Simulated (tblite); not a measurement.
# How the settings of tblite move a run on GaCuSe2

Simulated with tblite 0.8.0. This is a test of settings. The cell was built from a prototype and was relaxed with r2SCAN in plane waves (unnamed code). It may be hypothetical. All runs are without spin polarisation.

The symmetry is P-4m2 (No. 115, tetragonal); a = 3.931 Å, c = 5.642 Å in the conventional setting, 21.79 Å³ an atom. Around Cu lie 4 Se at 2.40 Å; around Se lie 2 Cu at 2.40 Å and 2 Ga at 2.44 Å; around Ga lie 4 Se at 2.44 Å.

The base run uses GFN1-xTB on a cluster of 72 atoms.

```python
import json
from ase import Atoms
from ase.build import make_supercell
from ase.units import Bohr, GPa, Hartree
from tblite.interface import Calculator

atoms = Atoms(['Cu', 'Se', 'Ga', 'Se'],
              cell=[[3.93070829, 0.0, 0.0], [0.0, 3.93070829, 0.0], [0.0, 0.0, 5.64214609]],
              scaled_positions=[[0.0, 0.0, 0.0], [0.0, 0.5, 0.242776786], [0.5, 0.5, 0.5], [0.5, 0.0, 0.757223214]],
              pbc=True)
cluster = make_supercell(atoms, [[3, 0, 0], [0, 3, 0], [0, 0, 2]])
calc = Calculator('GFN1-xTB', cluster.numbers, cluster.positions / Bohr, lattice=cluster.cell[:] / Bohr, periodic=cluster.pbc)
calc.set('temperature', 0.02 / Hartree)
calc.set('max-iter', 150)
res = calc.singlepoint()
levels = res.get('orbital-energies') * Hartree
nv = round(res.get('orbital-occupations').sum() / 2)
cells = len(cluster) // len(atoms)
out = {'energy_per_cell': res.get('energy') * Hartree / cells, 'homo': levels[nv - 1], 'lumo': levels[nv],
       'stress': (-res.get('virial') * Hartree / cluster.get_volume() / GPa).tolist(), 'charges': res.get('charges')[:len(atoms)].tolist(), 'electrons': 2 * nv / cells}
json.dump(out, open('results.json', 'w'))
for key, value in out.items():
    print(key, value)
```

Command: `python run.py`. It took 5 s on 1 thread of Arm Neoverse V2 (shared host), peak memory 0.15 GiB.

It converged with no gap at the points read and a pressure of 3.16 GPa (positive in compression). xTB was fitted to molecules, so gaps, charges and pressures of solids can be far off.

Each further run moved one setting: temperature (electronic temperature in eV); mixer-damping (damping of the charge mixer); cluster (size of the cluster in conventional cells). Changes are from the base run, which isn't itself converged in every setting; energies of another Hamiltonian, functional, basis or charge aren't compared, and those at a high electronic temperature are mostly its entropy term.

```tsv
setting	how it ended	gap change (eV)	energy change (meV/atom)	pressure change (GPa)	time (s)
temperature = 0.001	converged	0.00	0.8	0.00	4.8
mixer-damping = 0.7	converged	0.00	0.0	0.00	4.9
mixer-damping = 1.0 (poor on purpose)	converged	0.00	0.0	0.00	5.1
cluster = 1x1x1 (poor on purpose)	converged	0.00	2565.5	33.60	0.72
```

temperature = 0.001 changes nothing that matters here. mixer-damping = 0.7 changes nothing that matters here. mixer-damping = 1.0 changes nothing that matters here.

Spin-orbit coupling is left out.
